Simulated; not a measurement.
Two states of YCrF6

```
CELL_PARAMETERS angstrom
3.51110 2.03613 2.27515
-3.50313 2.02767 2.27035
-0.00334 -4.05856 2.26805
ATOMIC_POSITIONS crystal
Y 0.49177 0.50032 0.50822
F 0.26392 0.89135 0.25881
F 0.26128 0.27147 0.89368
F 0.89165 0.26952 0.26365
F 0.74814 0.11581 0.72550
F 0.11230 0.74879 0.74037
F 0.74582 0.72703 0.11314
Cr 0.99785 0.00841 0.99752
```

Single point with PBE, with U_eff = 2.74 eV on Cr d (all-electron-ortho-atomic projectors). Cutoff 420 eV, PAW datasets, 4×4×4 (shifted by 0.5, 0.5, 0.5 steps) k mesh, gaussian filling (width 0.0353 eV).

State A: no moments (no spin polarisation). State B: Cr8 up (collinear spin).

Problem. Which state is lower, and how do they differ?

Solution. State B is lower by 345.9 meV an atom at zero smearing.

```json
{"state": "A", "free energy (meV/atom)": "345.4", "largest moment in a small sphere (μB)": "0.00", "net moment (μB/cell)": "0.00", "gap on mesh (eV)": "metal", "pressure (GPa)": "9.1", "largest force (eV/Å)": "4.17"}
{"state": "B", "free energy (meV/atom)": "0.0", "largest moment in a small sphere (μB)": "2.18", "net moment (μB/cell)": "3.00", "gap on mesh (eV)": "2.52", "pressure (GPa)": "10.9", "largest force (eV/Å)": "4.57"}
```

Origin: a cell with some sites substituted, so it need not be a known compound. Caveats: an odd or shifted mesh can miss the band edges, so this level's true gap may be smaller; atoms or cell far from equilibrium; odd electron count without spin polarisation, so a magnetic state may lie lower; the k mesh is coarse if the cell is a metal.

Run times: of two timed runs behind this (inputs of 8 atoms), the shorter took 33 s of wall time and the longer 40 s, on one thread (processor not recorded). The program was a development build.
